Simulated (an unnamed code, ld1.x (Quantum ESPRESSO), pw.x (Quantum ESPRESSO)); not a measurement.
## Equation-of-state test of one TM potential (iridium)

```
Element                 : iridium (Ir)
Generator               : ld1.x (Quantum ESPRESSO) 7.5
Type                    : norm-conserving Troullier–Martins (Kleinman–Bylander form)
Functional              : LDA (PW92)
Relativity              : scalar-relativistic
Frozen core             : [Xe] 4f14
Valence charge          : 9
Reference configuration : 5d7 6s2 6p0
Partial waves           : 6s (bound): rc 2.50 bohr; 6p (bound, empty): rc 3.60 bohr; 5d (bound): rc 2.15 bohr
Local potential         : all-electron potential smoothed inside 2.35 bohr (lloc = -1)
Core correction         : Bessel-smoothed model core inside 1.80 bohr
```

Crystal test: sc Ir in pw.x 7.5, no spin, 13³ k-points, Fermi–Dirac smearing 0.01 Ry, cutoffs 55/220 Ry. The reference is all-electron LAPW (unnamed code) with the same functional, mesh and smearing; V0 and B0 come from Birch–Murnaghan fits to the pressures at five volumes. Errors are pseudo minus all-electron; Δ is the rms difference of the E(V) curves that follow from these fits, minima aligned, over ±6 % about the mean V0. Mesh and smearing are coarse, so the numbers serve the comparison and aren't converged zero-temperature values; the lattice is a test structure that the element need not adopt.

All-electron: a0 = 2.529 Å (V0 = 16.17 Å³/atom), B0 = 288.0 GPa.

Task: How far does the potential miss the all-electron equation of state?

Result: mean pressure error (GPa): -0.96; a0 (Å): 2.526; a0 error (%): -0.11; B0 error (%): +1.0; Δ (meV/atom): 3.3. The largest radius (3.60 bohr) exceeds half the bond length (2.38 bohr), so the spheres overlap, which is one possible source of error among others. The logarithmic derivative shows an extra or strongly shifted pseudo pole above the reference energy (s near 0.14 Ry, p near 1.86 Ry).

```csv
V (Å³/atom),P all-electron (GPa),P pseudo (GPa)
15.253,19.40,18.34
15.655,10.09,9.09
16.056,2.06,1.11
16.457,-4.87,-5.79
16.859,-10.85,-11.73
```

Task: At the middle volume, how do free energy and pressure move when the wave cutoff is lowered (ecutrho kept at four times it)?

Result:

| cutoff (Ry) | shift of F (meV/atom) | shift of P (GPa) |
| --- | --- | --- |
| 25 | +2876.8 | -121.84 |
| 33 | +268.4 | -19.59 |
| 44 | +2.7 | -0.08 |

The run at the middle volume (84 k-points, 7 iterations) took about 7.1 s on one core of a shared host (Neoverse-V1, 64 threads, 503 GiB, load 13).
